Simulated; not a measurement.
## ZrN in the rocksalt structure

The computed numbers are results of PBEsol, scalar-relativistic (no spin polarisation) in a plane-wave PAW code at 420 eV, 12×12×12 k-mesh, Gaussian smearing of 0.05 eV; PAW files: the program's generated set soft_2.

```yaml
crystal:
  lattice:
    - [0.00000, 2.27582, 2.27582]
    - [2.27582, 0.00000, 2.27582]
    - [2.27582, 2.27582, 0.00000]
  atoms:
    - { symbol: Zr, position: [0.50000, 0.50000, 0.50000] }
    - { symbol: N, position: [0.00000, 0.00000, 0.00000] }
```

The start was a prototype's sites filled with these elements; the Crystallography Open Database holds the compound in this structure.

The cell has space group Fm-3m (read at 0.01 Å). In it the stress is 0.01, 0.01, 0.01, 0.00, 0.00, 0.00 GPa and the largest force component 0.000 eV/Å. Each change below starts from this cell, without further relaxation. Stress is in GPa, positive in compression, in the order xx, yy, zz, yz, xz, xy; energies are counted from the cell above and are free energies with the smearing's entropy, which match forces and stress in a metal.

Problem. What happens when atom 1 (Zr) is moved by 0.08 Å along z?

Solution. The energy changes by 37.0 meV per cell, and the force on it along the shift is -0.920 eV/Å (−F/u = 11.50 eV/Å²). Stress: 0.08, 0.08, 2.26, 0.00, 0.00, 0.00.
| atom | Fx (eV/Å) | Fy | Fz |
| --- | --- | --- | --- |
| Zr1 | 0.000 | 0.000 | -0.920 |
| N2 | 0.000 | 0.000 | 0.920 |
In a harmonic crystal the energy would rise by −½F·u = ½ × 11.50 × 0.08² eV = 36.8 meV, which matches.

Problem. What stress follows from an engineering strain of -2 % in yy, atoms carried along?

Solution. 1.90, 14.10, 1.90, 0.00, 0.00, 0.00 GPa; the energy changes by 20.1 meV per cell.
The change of the stress over the strain gives a clamped-atom stiffness of about 705 GPa for this component, a secant value that lies under the elastic constant in tension and over it in compression, by several per cent for each per cent of strain.
In a harmonic crystal the energy would rise by V(½Cε² − σ₀ε), with σ₀ the stress of the unstrained cell, = 20.8 meV, close to the run's value; the rest has the sign of the anharmonic part, which a secant stiffness overstates.

The cell is a metal with an odd number of electrons, and spin polarisation wasn't tried.

Rocksalt ZrN resists compression along a cube axis far more than it pushes sideways: the yy strain produces 14.10 GPa along its own axis but only 1.90 GPa across it. This fits directional Zr 4d–N 2p σ bonding along the straight Zr–N–Zr chains, reinforced by ionic attraction and short-range repulsion. The extra electron beyond the filled bonding p–d bands enters mainly Zr d states, so metallic conduction coexists with stiff bonds.

The Zr shift shortens one axial bond and lengthens the opposite one. Because repulsion rises faster on the short side than the bond weakens on the long side, a compressive stress of 2.26 GPa remains along the shift. Inversion symmetry rules out a stress linear in the displacement, so this is a second-order effect. The same symmetry prevents the uniform strain from generating internal forces, so relaxing the atoms would not soften the axial response. The restoring force supports stability against this zone-centre optical displacement, but leaves shear and shorter-wavelength distortions untested.

Timing: 3 timed runs behind this (PBEsol single point; inputs of 2 atoms) needed 1.6 to 3.4 s of wall time each, on 4 threads (processor not recorded). Launch command: `dft run input.yaml --threads 4 --pin off --max-ram 4096MiB --backend cpu --events-out ev --progress --plain --runs-dir out`. The program was a development build.
